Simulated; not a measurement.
The calculation used an electronic-structure code, DFT PBE, scalar-relativistic, plane waves, PAW. All cells share a 420 eV cutoff and Γ-centred k meshes spaced at most about 0.3 Å⁻¹ (about 0.25 or finer for metals, 2π included). No spin polarisation.

Temperature and zero-point effects are left out.

Two forms of In2GeS2 were relaxed alike.

A.

```cif
data_structure
_symmetry_space_group_name_H-M 'P-3m1'
_symmetry_Int_Tables_number 164
_cell_length_a 3.8068
_cell_length_b 3.8068
_cell_length_c 10.5184
_cell_angle_alpha 90.000
_cell_angle_beta 90.000
_cell_angle_gamma 120.000
_cell_volume 132.01
loop_
_atom_site_label
_atom_site_type_symbol
_atom_site_symmetry_multiplicity
_atom_site_Wyckoff_symbol
_atom_site_fract_x
_atom_site_fract_y
_atom_site_fract_z
_atom_site_occupancy
In1 In 2 d 0.33333 0.66667 0.29747 1
Ge1 Ge 1 b 0.00000 0.00000 0.50000 1
S1 S 2 d 0.33333 0.66667 0.82449 1
```

B.

```cif
data_structure
_symmetry_space_group_name_H-M 'P-3m1'
_symmetry_Int_Tables_number 164
_cell_length_a 3.9112
_cell_length_b 3.9112
_cell_length_c 9.3336
_cell_angle_alpha 90.000
_cell_angle_beta 90.000
_cell_angle_gamma 120.000
_cell_volume 123.65
loop_
_atom_site_label
_atom_site_type_symbol
_atom_site_symmetry_multiplicity
_atom_site_Wyckoff_symbol
_atom_site_fract_x
_atom_site_fract_y
_atom_site_fract_z
_atom_site_occupancy
In1 In 2 d 0.66667 0.33333 0.35202 1
Ge1 Ge 1 a 0.00000 0.00000 0.00000 1
S1 S 2 d 0.66667 0.33333 0.83496 1
```

**Question.** Which placement of the atoms is lower in energy, and by how much?

**Answer.** B is lower, by 76 meV/atom. The two share one framework of sites and differ in which element sits where. A has space group P-3m1 (No. 164), 26.4 Å³/atom and no gap on its mesh; B has space group P-3m1 (No. 164), 24.7 Å³/atom and no gap. Counting Ge or S atoms around In (for each partner element, those within 1.25 times its shortest distance or 1.15 times the sum of covalent radii, where it is the nearest in units of that sum or under 1.3; a plus sign parts groups by distance over the sum of covalent radii), A has In 3+3 and B has In 3. Both come from invented guesses.

Weakly bound directions are ill-defined at this level, which has no dispersion term (P-3m1 at 26.4 Å³/atom), and this can change margins and order among such cells.
